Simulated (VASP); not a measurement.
## CaF2 (strained fluorite): one PBE single-point calculation in two programs

```
CELL_PARAMETERS angstrom
0.06672 2.78631 2.78631
2.78631 0.06672 2.78631
2.78631 2.78631 0.06672
ATOMIC_POSITIONS crystal
Ca 0.00000 0.00000 0.00000
F 0.24897 0.24897 0.24897
F 0.75103 0.75103 0.75103
```

Datasets and cutoffs are each program's own. VASP's cell holds 24 valence electrons and the unnamed code's 24. The unnamed code's stress includes a Pulay correction; VASP's doesn't.

Cutoffs: 520 eV in VASP, 420 eV in the unnamed code. k meshes: 8×8×8 and 8×8×8.

```json
{"": "gap between bands v and c", "VASP": "7.14 eV", "unnamed code": "7.16 eV"}
{"": "least direct gap", "VASP": "7.36 eV", "unnamed code": "7.39 eV"}
{"": "pressure", "VASP": "0.5 GPa", "unnamed code": "0.3 GPa"}
```

Band v is the last that the valence electrons fill when counted band by band, and c is the next. Levels in eV from the top of v, the unnamed code:

```csv
point,v−1,v,c,c+1
Γ,-0.26,-0.22,7.16,9.08
X,-0.31,0.00,8.06,9.38
K,-0.40,-0.09,8.29,9.55
L,-0.82,-0.82,9.27,9.27
W,-0.27,-0.09,8.38,9.62
```

VASP:

```json
{"point": "Γ", "v−1": "-0.26", "v": "-0.22", "c": "7.14", "c+1": "9.08"}
{"point": "X", "v−1": "-0.31", "v": "0.00", "c": "8.05", "c+1": "9.38"}
{"point": "K", "v−1": "-0.40", "v": "-0.09", "c": "8.28", "c+1": "9.54"}
{"point": "L", "v−1": "-0.82", "v": "-0.82", "c": "9.26", "c+1": "9.26"}
{"point": "W", "v−1": "-0.27", "v": "-0.09", "c": "8.37", "c+1": "9.62"}
```

Cost: the PBE single point behind this (3 atoms in its input) took 59 s of wall time on one MPI rank of Intel Xeon Platinum 8488C. Launch command: `mpirun -np 1 vasp_std`. The host was shared with other jobs, which can slow a run.
